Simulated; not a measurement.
## Si started on an O site in α-quartz SiO2, 72 atoms, charge −2

All numbers come from an electronic-structure code (PAW, plane waves, no spin–orbit coupling) at the single k point (¼, ¼, ¼) without its symmetry partners. The atoms were relaxed with PBEsol in a fixed cell; other functionals are single points on those atoms unless said otherwise. The valence top and gap of the host come from its small cell on a dense mesh, with the band extrema sought between the mesh points, lined up by the mean potential, PBEsol gap 5.72 eV, HSE06 gap 7.67 eV. The charge correction uses an assumed dielectric constant of 4.5.

Relaxed structure:

```
Si O
1.0
     9.90164    0.00000    0.00000
    -4.95082    8.57507    0.00000
     0.00000    0.00000   10.88588
Si O
25 47
Direct
  0.23979 0.99599 0.17037
  0.22928 0.01234 0.66721
  0.23669 0.49833 0.16879
  0.21641 0.50606 0.66851
  0.73380 0.99765 0.16879
  0.74440 0.00776 0.66554
  0.73353 0.48650 0.15842
  0.71733 0.48784 0.64089
  0.00879 0.22615 0.33428
  0.00468 0.23847 0.84019
  0.99214 0.72793 0.32957
  0.98537 0.72377 0.82271
  0.51889 0.23095 0.33287
  0.50601 0.23774 0.83581
  0.49392 0.74533 0.33905
  0.49497 0.73295 0.82642
  0.26803 0.25999 0.00580
  0.26578 0.27503 0.50743
  0.25387 0.75791 0.99474
  0.25151 0.77058 0.50382
  0.76469 0.26008 0.00141
  0.77289 0.26071 0.49349
  0.75022 0.75020 0.99933
  0.76869 0.77542 0.50211
  0.51814 0.38992 0.47447
  0.20380 0.12539 0.11032
  0.18372 0.13847 0.61783
  0.20381 0.62433 0.09994
  0.19926 0.65162 0.61968
  0.70542 0.13124 0.11001
  0.70522 0.13370 0.60643
  0.69589 0.61789 0.10565
  0.72938 0.66264 0.61892
  0.36947 0.06500 0.27754
  0.37308 0.08382 0.76555
  0.36585 0.58412 0.27518
  0.36814 0.57509 0.75846
  0.87517 0.06813 0.26736
  0.87479 0.08116 0.77341
  0.86220 0.56573 0.26771
  0.86976 0.57072 0.74877
  0.42767 0.28192 0.94912
  0.41351 0.79785 0.44439
  0.41299 0.79022 0.92669
  0.93609 0.27719 0.44549
  0.92733 0.27741 0.95499
  0.91990 0.79406 0.42961
  0.90590 0.77639 0.93163
  0.14382 0.19670 0.38795
  0.14148 0.21108 0.89501
  0.12062 0.69715 0.39620
  0.11626 0.69785 0.89445
  0.66031 0.19300 0.37270
  0.63268 0.19571 0.89450
  0.63373 0.73209 0.40053
  0.61248 0.69282 0.89858
  0.07696 0.36362 0.22977
  0.06755 0.38652 0.74978
  0.07432 0.85816 0.22288
  0.07638 0.87659 0.73537
  0.58026 0.32835 0.19873
  0.58935 0.38801 0.75101
  0.56840 0.87448 0.23041
  0.58498 0.86952 0.72569
  0.30019 0.42277 0.06730
  0.23068 0.41477 0.55383
  0.29178 0.92073 0.05924
  0.27470 0.93408 0.55395
  0.80834 0.43302 0.04778
  0.82006 0.42814 0.55437
  0.77912 0.91167 0.06187
  0.81092 0.94449 0.55784
```

Chemical potentials μ are those of reference phases of the elements at zero temperature by the same functional (the usual solids, diamond for C, grey Sn, and the molecules H2, N2, O2, F2, Cl2, Br2 and S8).

```tsv
functional	E(defect) − E(host) − Σ nμ + q·E_VBM (eV)	monopole (eV)	alignment (eV)	formation energy at E_F = VBM (eV)	moment (μB)	wall time, shared host
PBEsol	16.91	1.86	-0.53	18.24	0 (no spin)	17 s on NVIDIA GB300 (relaxation)
```

(1) Estimate the formation energy and moment that HSE06 gives on these atoms.

HSE06 one-electron levels near the gap (the ten most localised at most), from the host's valence top, not corrected for the charge's images:

```csv
level (eV),spin,filling,atoms sharing it,element of the atom with most weight
2.35,both,2.00,5.8,Si
3.09,both,2.00,5.2,Si
5.04,both,2.00,3.3,Si
```

All elements are taken at their own reference at once; growth conditions shift these energies, within the limits that competing phases set.

One k point and a cell of this size can leave errors of several tenths of an eV in such numbers.

## Answers

(1) 21.54 eV at E_F = VBM (20.20 eV before the monopole term 1.86 eV and the alignment -0.52 eV), moment 0 (no spin).
